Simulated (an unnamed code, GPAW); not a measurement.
# CaI2 with PBE in single-zeta orbitals from a Python script

These are simulated results from GPAW 26.7.0, not measurements. The cell was built from a prototype and was relaxed with r2SCAN in plane waves (unnamed code). It may be hypothetical. It is a single sheet, repeated along a and b, with vacuum along c. All runs are without spin polarisation.

The sheet's in-plane cell has a = 4.518 Å, b = 4.518 Å (γ = 120.0°), and its outermost atoms lie 3.52 Å apart along the normal. Ca is surrounded by 6 I at 3.15 Å; I is surrounded by 3 Ca at 3.15 Å.

The basis is minimal: single zeta, one radial function for each shell that the log's basis lists. It describes the filled bands fairly and the empty ones poorly.

Input script:

```python
import json
from ase import Atoms
from gpaw import GPAW, PW, FermiDirac

atoms = Atoms(['Ca', 'I', 'I'],
              cell=[[4.5178124, 0.0, 0.0], [-2.2589062, 3.91254031, 0.0], [0.0, 0.0, 31.21016174]],
              scaled_positions=[[0.0, 0.0, 0.288367618], [0.333333333, 0.666666667, 0.344821764], [0.666666667, 0.333333333, 0.231913472]],
              pbc=True)
calc = GPAW(mode='lcao', basis='sz(dzp)', h=0.2, xc='PBE', kpts={'size': (6, 6, 1), 'gamma': True},
            occupations=FermiDirac(0.02), maxiter=100, legacy_gpaw=True, txt='gpaw.txt')
atoms.calc = calc
res = {'energy': atoms.get_potential_energy(force_consistent=True)}
res['electrons'] = calc.get_number_of_electrons()
res['k'] = calc.get_ibz_k_points().tolist()
res['levels'] = [calc.get_eigenvalues(kpt=i).tolist() for i in range(len(res['k']))]
points = [[0.0, 0.0, 0.0], [0.5, 0.0, 0.0], [0.333333, 0.333333, 0.0], [0.0, 0.5, 0.0], [0.0, 0.333333, 0.0]]
bands = calc.fixed_density(kpts=points, symmetry='off', txt='bands.txt')
res['points'] = [bands.get_eigenvalues(kpt=i).tolist() for i in range(len(points))]
json.dump(res, open('results.json', 'w'))
print('free energy (eV):', round(res['energy'], 5))
```

Command: `python run.py`.

The log gpaw.txt, trimmed of paths, versions and times, then the last line on the terminal. An iter line gives the energy in eV and the logarithms of the changes of orbitals (plane waves alone) and density (c: converged):

```
___ ___ ___ _ _ _
 |   |   |_  | | | |

 | | | | | . | | | |

 |__ |  _|___|_____|  26.7.0
 |___|_|

Input parameters:
  basis: sz(dzp)
  h: 0.2
  kpts: {gamma: True,
         size: (6, 6, 1)}
  maxiter: 100
  mode: lcao
  occupations: {fixmagmom: False,
                name: fermi-dirac,
                width: 0.02}
  xc: PBE

System changes: positions, numbers, cell, pbc, initial_charges, initial_magmoms

Initialize ...

species:
  Ca:
    name:    Calcium
    Z:       20.0
    valence: 10
    core:    10
    charge:  0.0  # [|e|]
    compensation charges:
      type: gauss
      rc: 0.37  # [Å]
      lmax: 2
    cutoffs:
      filter: 2.10  # [Å]
      core: 1.17  # [Å]
    projectors
    | kind |    occ | energy [eV] | rcut [Å] |

    |------|--------|-------------|----------|

    |   3s |  2.000 |     -47.086 |    1.175 |

    |   4s |  2.000 |      -3.766 |    1.175 |

    |   3p |  6.000 |     -28.008 |    1.154 |

    |    p |        |      -0.797 |    1.154 |

    |    d |        |       0.000 |    0.937 |

    LCAO basis set for Ca:
      Name: sz(dzp)
      Number of radial functions: 5
      Number of spherical harmonics: 13
        l=0, rc=3.8906 Bohr: 3s-sz confined orbital
        l=0, rc=10.7812 Bohr: 4s-sz confined orbital
        l=1, rc=4.4531 Bohr: 3p-sz confined orbital
        l=1, rc=13.9219 Bohr: 4p-sz confined orbital
        l=2, rc=8.8594 Bohr: 3d-sz confined orbital
      Number of RI-basis functions 0

  I:
    name:    Iodine
    Z:       53.0
    valence: 7
    core:    46
    charge:  0.0  # [|e|]
    compensation charges:
      type: gauss
      rc: 0.37  # [Å]
      lmax: 2
    cutoffs:
      filter: 2.06  # [Å]
      core: 2.90  # [Å]
    projectors
    | kind |    occ | energy [eV] | rcut [Å] |

    |------|--------|-------------|----------|

    |   5s |  2.000 |     -17.382 |    1.164 |

    |   5p |  5.000 |      -7.088 |    1.164 |

    |    s |        |       9.829 |    1.164 |

    |    p |        |      20.123 |    1.164 |

    |    d |        |       0.000 |    1.164 |

    LCAO basis set for I:
      Name: sz(dzp)
      Number of radial functions: 2
      Number of spherical harmonics: 4
        l=0, rc=5.8750 Bohr: 5s-sz confined orbital
        l=1, rc=7.5156 Bohr: 5p-sz confined orbital
      Number of RI-basis functions 0

Reference energy: -405592.460565  # eV

Spin-paired calculation

Convergence criteria:
 Maximum [total energy] change in last 3 cyles: 0.0005 eV / valence electron
 Maximum integral of absolute [dens]ity change: 0.0001 electrons / valence electron
 Maximum integral of absolute [eigenst]ate change: 4e-08 eV^2 / valence electron
 Maximum number of scf [iter]ations: 100
 (Square brackets indicate name in SCF output, whereas a 'c' in
 the SCF output indicates the quantity has converged.)

Symmetries present (total): 2

  ( 1  0  0)  (-1  0  0)
  ( 0  1  0)  ( 1  1  0)
  ( 0  0  1)  ( 0  0  1)

36 k-points: 6 x 6 x 1 Monkhorst-Pack grid + [1/12,1/12,0.000000]
13 k-points in the irreducible part of the Brillouin zone
       k-points in crystal coordinates                weights
   0:     0.00000000    0.00000000    0.00000000          1/36
   1:     0.00000000    0.16666667    0.00000000          2/36
   2:     0.00000000    0.33333333    0.00000000          2/36
   3:     0.00000000    0.50000000    0.00000000          1/36
   4:     0.16666667    0.00000000    0.00000000          4/36
   5:     0.16666667    0.16666667    0.00000000          4/36
   6:     0.16666667    0.50000000    0.00000000          4/36
   7:     0.33333333   -0.16666667    0.00000000          2/36
   8:     0.33333333    0.00000000    0.00000000          4/36
   9:     0.33333333    0.33333333    0.00000000          2/36
          ...
  12:     0.50000000    0.50000000    0.00000000          2/36

Wave functions: LCAO
  Diagonalizer: Serial LAPACK
  Atomic Correction: dense with blas
  Data-type: complex

Occupation numbers: Fermi-Dirac:
  width: 0.0200  # eV

Eigensolver
   LCAO using direct dense diagonalizer

Densities:
  Coarse grid: 20*20*156 grid
  Fine grid: 40*40*312 grid
  Total Charge: 0.000000

Density mixing:
  Method: separate
  Backend: msr1
  Linear mixing parameter: 0.05
  old densities: 10
  Width of damping distribution: 1.1
  Damping of long wavelength oscillations: 20

Hamiltonian:
  XC and Coulomb potentials evaluated on a 40*40*312 grid
  Using the PBE Exchange-Correlation functional
  Interpolation: tri-quintic (5. degree polynomial)
  Poisson solver: FastPoissonSolver using
    Stencil: 8*3+1=25 point O(h^6) finite-difference Laplacian
    FFT axes: [np.int64(0), np.int64(1), np.int64(2)]
    FST axes: []

XC parameters: PBE with 2 nearest neighbor stencil

Total number of cores used: 1

Number of atoms: 3
Number of atomic orbitals: 21
Number of bands in calculation: 13
Number of valence electrons: 24
Bands to converge: occupied
Positions:
   0 Ca     0.000000    0.000000    9.000000    ( 0.0000,  0.0000,  0.0000)
   1 I     -0.000000    2.608360   10.761943    ( 0.0000,  0.0000,  0.0000)
   2 I      2.258906    1.304180    7.238057    ( 0.0000,  0.0000,  0.0000)

Unit cell:
           periodic     x           y           z      points  spacing
  1. axis:    yes    4.517812    0.000000    0.000000    20     0.1956
  2. axis:    yes   -2.258906    3.912540    0.000000    20     0.1956
  3. axis:    yes    0.000000    0.000000   31.210162   156     0.2001

  Lengths:   4.517812   4.517812  31.210162
  Angles:   90.000000  90.000000 120.000000

Effective grid spacing dv^(1/3) = 0.2068

iter:   1    -8.885766        c
iter:   2    -8.871643        c -1.40
iter:   3    -8.801330        c -1.43
iter:   4    -8.801644        c -2.14
iter:   5    -8.801703c       c -2.83
iter:   6    -8.801682c       c -3.27
iter:   7    -8.801682c       c -4.50c

Converged after 7 iterations.

Energy contributions relative to reference atoms: (reference = -405592.460565)

Kinetic:        +22.766103
Potential:      -19.960611
External:        +0.000000
XC:             -11.520099
Entropy (-ST):   -0.000000
Local:           -0.087075
SIC:             +0.000000
--------------------------
Free energy:     -8.801682
Extrapolated:    -8.801682

Showing only first 2 kpts
 Kpt  Band  Eigenvalues  Occupancy
  0    10     -5.11677    2.00000
  0    11     -5.11632    2.00000
  0    12     -0.46164    0.00000

  1    10     -5.28164    2.00000
  1    11     -5.18594    2.00000
  1    12     -0.56453    0.00000

Fermi level: -2.73624

Gap: 4.218 eV
Transition (v -> c):
  (s=0, k=0, n=11, [0.00, 0.00, 0.00]) -> (s=0, k=12, n=12, [0.50, 0.50, 0.00])
Direct/indirect transitions are different
Direct gap: 4.583 eV
Transition at: (s=0, k=2, n=11, [0.00, 0.33, 0.00])

free energy (eV): -8.80168
```

The gap in the log is over the mesh alone; results.json adds the listed points. PBE in single-zeta orbitals gives a gap of 4.22 eV. On the same cell, plane-wave PBE (unnamed code, 6×6×1 k points and the special points) gives a gap of 3.90 eV and r2SCAN a gap of 4.41 eV; on shared hosts these took about 9.1 and 27 core-seconds on the 3-atom cell. Spin-orbit coupling, left out in all these runs, can cut or reorder the gap by tenths of an eV, up to about 1 eV with Pb or Bi.

No spin-orbit coupling is included; it can move band edges with weight on the heavy atoms by tenths of an eV.
